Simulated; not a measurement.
**P2Au2S7, a cell with a point defect**

```
CELL_PARAMETERS angstrom
6.04361 0.03643 0.13508
1.36943 6.76279 -0.19183
0.53880 1.34321 7.85491
ATOMIC_POSITIONS crystal
S 0.40996 0.25293 0.36912
S 0.57359 0.74718 0.63240
S 0.05288 0.01910 0.69995
S 0.95078 0.98216 0.28935
S 0.17609 0.52858 0.66645
Au 0.00282 0.99802 0.00638
Au 0.49910 0.49071 0.49785
S 0.71791 0.28655 0.99154
S 0.28055 0.70767 0.02107
P 0.73113 0.23699 0.24936
P 0.27381 0.74185 0.75736
```

Single point with PBE, no spin polarisation. Cutoff 420 eV, PAW datasets, 3×3×3 (shifted by 0, 0.5, 0.5 steps) k mesh, fermi-dirac filling (width 0.1 eV).

**Electronic structure.** The gap on the k mesh is 0.95 eV; the mesh may miss the band edges, so the true gap of this level can be smaller.
**Forces.** The largest is on P10: 3.48 eV/Å, components (-2.07, 2.56, 1.14). It makes 148° with the line to a nearest neighbour, S4 at 1.98 Å, pointing away from it.
**Formation energy.** 0.01 eV an atom against the elements' usual phases (free molecules for gases, crystals otherwise, with no correction for O₂ or N₂), too near zero to call. Relaxing would lower it.
**Band edges.** Within 0.7 eV of the edges, the states project mainly on S p (80 %) below the gap and on S p (61 %) and Au d (18 %) above it.
**Stress.** The pressure is 4.2 GPa (compression positive), so with the atoms held at these fractions the cell would first expand; the forces are large, so a full relaxation may end otherwise. The principal stresses 1.3, 4.2, 7.0 GPa differ, so its shape would change too.
**Charges.** Bader charges in e: P +1.17 to +1.70, Au +0.30 to +0.41, S -0.65 to -0.42. In the mean P gives up most and S takes most.

Origin: a cell with a point defect, so it need not be a known compound. Caveats: an odd or shifted mesh can miss the band edges, so this level's true gap may be smaller; no spin-orbit coupling, which can shift this gap by tenths of an eV; atoms or cell far from equilibrium.

Timing: the run behind this (11 atoms in its input) needed 2.3 min (wall time) on 2 threads (processor not recorded). The program was a development build.
